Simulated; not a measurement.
Two free-standing sheets computed with a PAW code: MoS₂ (2H monolayer, relaxed with r2SCAN, a = 3.184 Å); MoSe₂ (2H monolayer, relaxed with r2SCAN, a = 3.319 Å). Levels count from the vacuum; they are Kohn-Sham or hybrid levels of free sheets, without interface dipoles, strain from stacking or quasiparticle shifts. (Simulation; no magnetic order is allowed.)

```tsv
level	MoS2 valence top (eV)	MoS2 conduction bottom (eV)	MoSe2 valence top (eV)	MoSe2 conduction bottom (eV)
PBE	-5.91	-4.32	-5.35	-3.92
r2SCAN	-6.11	-4.43	-5.57	-4.04
HSE06	-6.39	-4.29	-5.75	-3.88
HSE06+SOC	-6.31	-4.30	-5.61	-3.90
PBE0	-6.75	-3.97	-6.09	-3.56
```

**Question.** Work out the band offsets of the pair with HSE06+SOC.

**Answer.** Valence offset: -5.61 − (-6.31) = 0.70 eV, with MoSe₂ on top. Conduction offset: |-4.30 − (-3.90)| = 0.40 eV, with MoS₂ lower.

**Question.** Which type of alignment is that, and where do carriers collect?

**Answer.** Type II: holes collect in MoSe₂ and electrons in MoS₂, across an interlayer gap of -4.30 − (-5.61) = 1.31 eV. All levels in the table give this type.

**Question.** What is the lattice mismatch?

**Answer.** (3.319 − 3.184)/3.184 = +4.2 %, so a stack forms a moiré pattern or strains both layers.

**Question.** Do the edges of MoSe₂ straddle the water redox levels at pH 0, −4.44 and −5.67 eV?

**Answer.** The conduction bottom, -3.90 eV, lies 0.54 eV above H⁺/H₂, and the valence top, -5.61 eV, 0.06 eV above O₂/H₂O: too close to call, since an edge lies within 0.15 eV of a redox level.

Only the levels marked +SOC include spin-orbit coupling.

The meshes of the hybrids are coarse, so their gaps aren't converged to the digits shown.

Cost: 14 timed runs behind this (inputs of 3 atoms) took 5.4 to 73 s of wall time each (median 20 s), on 2 threads of AMD EPYC 7R13 (Zen 3), plus one NVIDIA H100 GPU for 10 of the runs. Of these: PBE band structure (2 runs), 5.4 to 11 s each on 2 threads; PBE0 single point (2 runs), 44 to 73 s each on one NVIDIA H100 GPU, with 2 threads. Each time covers all that its run computed. The hosts were shared, and the program was a development build.
